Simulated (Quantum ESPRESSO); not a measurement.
## SnGe under changes of volume

One of the cells (24.417 Å³/atom); the others are scaled copies at fixed shape and fractional positions:

```xyz
2
Lattice="0.0000 2.9011 2.9011 2.9011 0.0000 2.9011 2.9011 2.9011 0.0000" Properties=species:S:1:pos:R:3 pbc="T T T"
Sn    2.9011    2.9011    2.9011
Ge    0.0000    0.0000    0.0000
```

The cell was built by a generator and needn't be a form met in nature.

```yaml
Program: Quantum ESPRESSO 7.5
Functional: PBE
Potentials_or_basis: SSSP 1.3 efficiency PBE
Cutoff: 816 eV
Density_cutoff: 6531 eV
k_mesh: 8 × 8 × 8
Occupations: fermi-dirac, width 0.05 eV
Spin: no spin polarisation
```

| volume (Å³/atom) | energy over the lowest point (meV/atom) | pressure (GPa) |
| --- | --- | --- |
| 22.952 | 17.56 | 4.1 |
| 23.440 | 7.43 | 2.6 |
| 23.928 | 1.74 | 1.2 |
| 24.417 | 0.00 | 0.0 |
| 24.905 | ? | ? |
| 25.393 | 6.69 | -2.0 |
| 25.882 | 14.39 | -2.9 |

What does the run at 24.905 Å³/atom give?

Energy over the lowest point 1.78 meV/atom; pressure -1.1 GPa.

Worked out: A Birch-Murnaghan fit of order 3 (a polynomial in V^(-2/3)) to the other rows has its minimum at 24.40 Å³/atom with B0 = V·E''(V) = 58 GPa and B' = 4.9. It gives 1.78 meV/atom at 24.905 Å³/atom, against the run's 1.78, and -dE/dV = -1.1 GPa, against -1.1.

Energies are extrapolated to zero smearing.

Run times: 7 timed runs behind this (PBE single point; inputs of 2 atoms) took 32 to 38 s of wall time each (median 33 s), on one thread of Arm Neoverse V1. Launch command: `OMP_NUM_THREADS=1 pw.x -in pw.in > pw.out`. The hosts were shared with other jobs, which can slow a run.
